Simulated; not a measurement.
# MoS2: a single-point run

Wanted: a converged single-point run for MoS2, and a check of what comes out. The structure is shown as the input types it.

Computed with an electronic-structure code (density functional or hybrid calculation with the settings of its input, plane waves (as first typed), unless a step's input says otherwise).

5 further runs of the same task are left out: 1 for a known fault of the program, 4 that didn't finish.

**1. The structure to begin with**

The structure is trigonal, space group R3m (No. 160). Conventional cell: a = 3.175 Å, b = 3.175 Å, c = 18.582 Å, α = 90.00°, β = 90.00°, γ = 120.00°. Around Mo (site symmetry 3m) lie 6 S at 2.40 Å. S (site symmetry 3m) has 3 Mo at 2.40 Å as nearest neighbours.

Coordinates:

```cif
data_structure
_symmetry_space_group_name_H-M 'P 1'
_symmetry_Int_Tables_number 1
_cell_length_a 6.4595
_cell_length_b 6.4595
_cell_length_c 6.4595
_cell_angle_alpha 28.455
_cell_angle_beta 28.455
_cell_angle_gamma 28.455
_cell_volume 54.08
loop_
_atom_site_label
_atom_site_type_symbol
_atom_site_fract_x
_atom_site_fract_y
_atom_site_fract_z
_atom_site_occupancy
Mo1 Mo 0.99999 0.99999 0.99999 1
S1 S 0.41700 0.41700 0.41700 1
S2 S 0.24968 0.24968 0.24968 1
```

**2. The run**

Input file input.yaml:

```yaml
crystal:
  lattice:
    - [1.5875907338, 0.9165959375, 6.1939396005]
    - [-1.5875907338, 0.9165959375, 6.1939396005]
    - [0.0, -1.8331918751, 6.1939396005]
  atoms:
    - { symbol: Mo, position: [-1.46006e-05, -1.46006e-05, -1.46006e-05] }
    - { symbol: S, position: [0.417001512, 0.417001512, 0.417001512] }
    - { symbol: S, position: [0.2496797553, 0.2496797553, 0.2496797553] }
kpoints:
  mp_grid: { grid: [4, 4, 4] }
hamiltonian:
  xc: hse06
scf:
  occupations: { method: fixed }
  n_extra_bands: 4
  mixing: { beta: 0.005 }
  max_iter: 72
output:
  forces: true
  stress: true
  eigenvalues: true
```

Run with:

```console
$ dft run input.yaml --threads 4 --pin off --max-ram 3686MiB --backend cpu --events-out ev --progress --plain --runs-dir out
```

Q: Will this input give a usable result? If not, why, and what should change?

The run converged and reported no error, with warnings (stress exchange threshold loose, stress scf threshold loose). Its log warns: «output.stress: scf.convergence.dr2_threshold = 1e-7 eV (the SCF's general default) is looser than the 3e-10 eV advised for a printed stress (1e-10 eV for each atom of the ...»

Look at the input: scf.mixing.beta is 0.005. What could go wrong: mixing too weak. Here it converged all the same; such a setting changes the road, not the converged state.

To check: delete scf.mixing.beta (the default then holds).

Run times: two timed runs behind this (inputs of 3 atoms) took 13 s of wall time each, on 4 threads of Intel Xeon Platinum 8375C (Ice Lake). For example: HSE06 single point, 13 s. The hosts were shared with other jobs. The program was a development build.
